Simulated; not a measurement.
## Pressure against volume in TiB2

The cell was reached from a generator's guess, though it ends in a space group that the part of the Crystallography Open Database at hand lists for this formula.

These are results of DFT PBE, scalar-relativistic, plane waves, PAW, not measurements. Cutoff 420 eV, Γ-centred 12×12×12 mesh (3-atom cell), Gaussian smearing of 0.10 eV, no spin polarisation.

```cif
data_structure
_symmetry_space_group_name_H-M 'P6/mmm'
_symmetry_Int_Tables_number 191
_cell_length_a 3.0317
_cell_length_b 3.0317
_cell_length_c 3.2244
_cell_angle_alpha 90.000
_cell_angle_beta 90.000
_cell_angle_gamma 120.000
_cell_volume 25.67
loop_
_atom_site_label
_atom_site_type_symbol
_atom_site_symmetry_multiplicity
_atom_site_Wyckoff_symbol
_atom_site_fract_x
_atom_site_fract_y
_atom_site_fract_z
_atom_site_occupancy
Ti1 Ti 1 a 0.00000 0.00000 0.00000 1
B1 B 2 d 0.33333 0.66667 0.50000 1
```

The cell was set to several volumes, with shape and atoms relaxed at each where symmetry leaves them free. Pressure is positive in compression, and energies count from the lowest row. No row has a gap on its mesh.

| row | V (Å³/atom) | P (GPa) | ΔE (meV/atom) |
| --- | --- | --- | --- |
| 1 | 7.529 | 41.08 | 118.7 |
| 2 | 7.786 | ? | ? |
| 3 | 8.042 | 17.51 | 26.7 |
| 4 | 8.299 | 8.12 | 6.4 |
| 5 | 8.556 | 0.02 | 0.0 |
| 6 | 8.812 | -6.96 | 5.7 |
| 7 | 9.069 | -12.99 | 21.8 |
| 8 | 9.411 | -19.76 | 57.0 |

Problem. Find B = −V·ΔP/ΔV from rows 4 and 6 and from rows 1 and 3, and from the two its slope B′ and its value B0 at zero pressure.

Solution. Rows 4 and 6 give −(8.299 + 8.812)/2 × (-6.96 − (8.12))/(8.812 − 8.299) = 251.5 GPa at a mean pressure of 0.58 GPa. Rows 1 and 3 give −(7.529 + 8.042)/2 × (17.51 − (41.08))/(8.042 − 7.529) = 357.7 GPa at a mean pressure of 29.30 GPa. So B′ = (357.7 − 251.5)/(29.30 − (0.58)) = 3.70 and B0 = 251.5 − 3.70 × (0.58) = 249.4 GPa. A third-order Birch–Murnaghan fit to all the energies gives B0 = 250.1 GPa and B′ = 3.9.

Problem. Estimate the pressure and energy of row 2.

Solution. From row 5, V0 = 8.556 × (1 + (0.02)/249.4) = 8.557 Å³/atom. Murnaghan's form P = (B0/B′)·[(V0/V)^B′ − 1] gives (249.4/3.70) × [(8.557/7.786)^3.70 − 1] = 28.19 GPa; the computed pressure is 28.42 GPa, so the estimate is off by -0.23 GPa. The work of compression from row 3, with the mean of the two pressures, gives ΔE = 26.7 + (28.19 + 17.51)/2 × (8.042 − 7.786)/160.2 × 1000 = 63.2 meV/atom (1 eV/Å³ = 160.2 GPa); the computed value is 63.3 meV/atom.

All volumes keep the k mesh of the relaxed cell. A later test with randomly moved atoms came back to the same energy, though modes that don't fit the test's cell weren't probed.

Wall time of the runs with 3 atoms in the input, where recorded: PBE cell relaxation (2 runs), 3.2 to 13 s each; PBE fixed-volume relaxation (7 runs), 9.7 to 14 s each. They ran on one thread of Arm Neoverse V1. Launch command: `dft run input.yaml --threads 1 --pin off --max-ram 2560MiB --backend cpu --events-out ev --progress --plain --runs-dir out`. Each time covers all that its run computed. The hosts were shared, and the program was a development build.
